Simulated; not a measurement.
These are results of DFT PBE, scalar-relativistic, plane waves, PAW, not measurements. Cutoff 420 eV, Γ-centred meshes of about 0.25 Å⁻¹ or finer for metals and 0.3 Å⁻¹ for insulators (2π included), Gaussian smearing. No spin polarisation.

These are static total energies at zero pressure.

Two relaxed structures of Cd₃O:

A.

```xyz
8
Lattice="5.0709 -2.5404 0.0000 5.0709 2.5404 0.0000 0.0000 0.0000 6.2960" Properties=species:S:1:pos:R:3 pbc="T T T"
Cd    3.2390   -0.3438    4.7220
Cd    6.9028   -0.3438    4.7220
Cd    0.0000    0.0000    0.0000
Cd    0.0000    0.0000    3.1480
Cd    3.2390    0.3438    1.5740
Cd    6.9028    0.3438    1.5740
O     5.0709   -0.9874    1.5740
O     5.0709    0.9874    4.7220
```

B.

```xyz
4
Lattice="-1.6349 2.5904 4.5449 1.6349 -2.5904 4.5449 1.6349 2.5904 -4.5449" Properties=species:S:1:pos:R:3 pbc="T T T"
Cd    0.0000    0.0000    1.6793
Cd    0.0000    0.0000    7.4105
Cd    0.0000    0.0000    4.5449
O     1.6349    0.0000    0.0000
```

Question: Which would you expect to be lower, and how large is the difference?

Answer: B is lower, by 26 meV/atom. A has space group Cmcm (No. 63), 20.3 Å³/atom and no gap on its mesh; B has space group Immm (No. 71), 19.2 Å³/atom and no gap. Counting Cd atoms around O (those within 1.25 times the shortest such distance or 1.15 times the sum of covalent radii, 1.27 where that leaves under three; a plus sign parts nearer from farther groups), A has O 4 and B has O 4+2. The denser one is the lower, and pressure would at first widen the difference. In A, Cd on a site of symmetry m has 1 O at 2.26 Å, 2 Cd at 2.90 Å and 4 Cd at 3.22–3.26 Å; Cd on a site of symmetry 2/m has 2 O at 2.21 Å, 6 Cd at 3.15–3.26 Å and 8 Cd at 3.62–3.76 Å; O has 4 Cd at 2.21–2.26 Å. In B, around Cd on a site of symmetry mm2 lie 2 O at 2.34 Å, 1 Cd at 2.87 Å and 11 Cd at 3.27–3.49 Å; around Cd on a site of symmetry mmm lie 2 O at 2.59 Å, 2 Cd at 2.87 Å and 2 Cd at 3.27 Å; O has 4 Cd at 2.34 Å and 2 Cd at 2.59 Å. Both come from trial cells of a structure search, whose lowest cell (P6_3/mcm, 19.0 Å³/atom) lies 67 meV/atom below the lower of the two.

For metals, differences of a few meV/atom aren't resolved. Trial moments fell under 0.15 μB along the way in Cmcm and Immm; another start might hold them. Cells relaxed within their symmetry can be saddle points. Some candidate types were left out of the draw beforehand, so a known form may be missing.

Wall times with 4 to 8 atoms in the input, where recorded: PBE single point (4 runs), 27 to 67 s each; PBE cell relaxation (3 runs), 85 s to 8.4 min each. They ran on one thread of AMD EPYC 7R43 (Zen 3). Launch command: `dft run input.yaml --threads 1 --pin off --max-ram 2560MiB --backend cpu --events-out ev --progress --plain --runs-dir out`. Each time covers all that its run computed. The hosts were shared, so the times are rough. The program was a development build.
